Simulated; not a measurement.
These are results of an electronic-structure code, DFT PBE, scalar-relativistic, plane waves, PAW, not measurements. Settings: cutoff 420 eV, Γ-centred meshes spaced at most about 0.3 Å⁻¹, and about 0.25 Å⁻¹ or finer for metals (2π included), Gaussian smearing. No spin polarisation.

All energies are static (0 K, no zero-point motion).

Question: Order these relaxed structures of MgCd5Te6 by energy, lowest first, with the energy over the lowest of them.
A.

```
CELL_PARAMETERS angstrom
4.67367 0.00000 0.00000
0.00000 4.67367 0.00000
0.00000 0.00000 19.74225
ATOMIC_POSITIONS crystal
Mg 0.50000 0.50000 0.00000
Cd 0.00000 0.00000 0.83556
Cd 0.00000 0.00000 0.16444
Cd 0.50000 0.50000 0.33220
Cd 0.00000 0.00000 0.50000
Cd 0.50000 0.50000 0.66780
Te 0.50000 0.00000 0.08019
Te 0.00000 0.50000 0.24833
Te 0.50000 0.00000 0.41610
Te 0.00000 0.50000 0.58390
Te 0.50000 0.00000 0.75167
Te 0.00000 0.50000 0.91981
```

B.

```
CELL_PARAMETERS angstrom
4.32466 0.00000 0.00000
-2.16233 3.74527 0.00000
0.00000 0.00000 21.25678
ATOMIC_POSITIONS crystal
Mg 0.00000 0.00000 0.50000
Cd 0.00000 0.00000 0.00000
Cd 0.00000 0.00000 0.33654
Cd 0.00000 0.00000 0.66346
Cd 0.00000 0.00000 0.83150
Cd 0.00000 0.00000 0.16850
Te 0.33333 0.66667 0.91583
Te 0.33333 0.66667 0.25256
Te 0.33333 0.66667 0.57904
Te 0.66667 0.33333 0.08417
Te 0.66667 0.33333 0.42096
Te 0.66667 0.33333 0.74744
```

Answer: A (0 meV/atom), B (180 meV/atom). Forms: A P-4m2; B P-3m1. Counting Te atoms around Cd and Mg (those within 1.25 times the shortest such distance or 1.15 times the sum of covalent radii): A has Mg 4, Cd 4; B has Mg 6, Cd 6. Both come from invented guesses.

These runs have no spin–orbit coupling, which can matter for Te. Cells relaxed within their symmetry can be saddle points. Some types were kept out of the candidates beforehand, so the set may lack a known form.
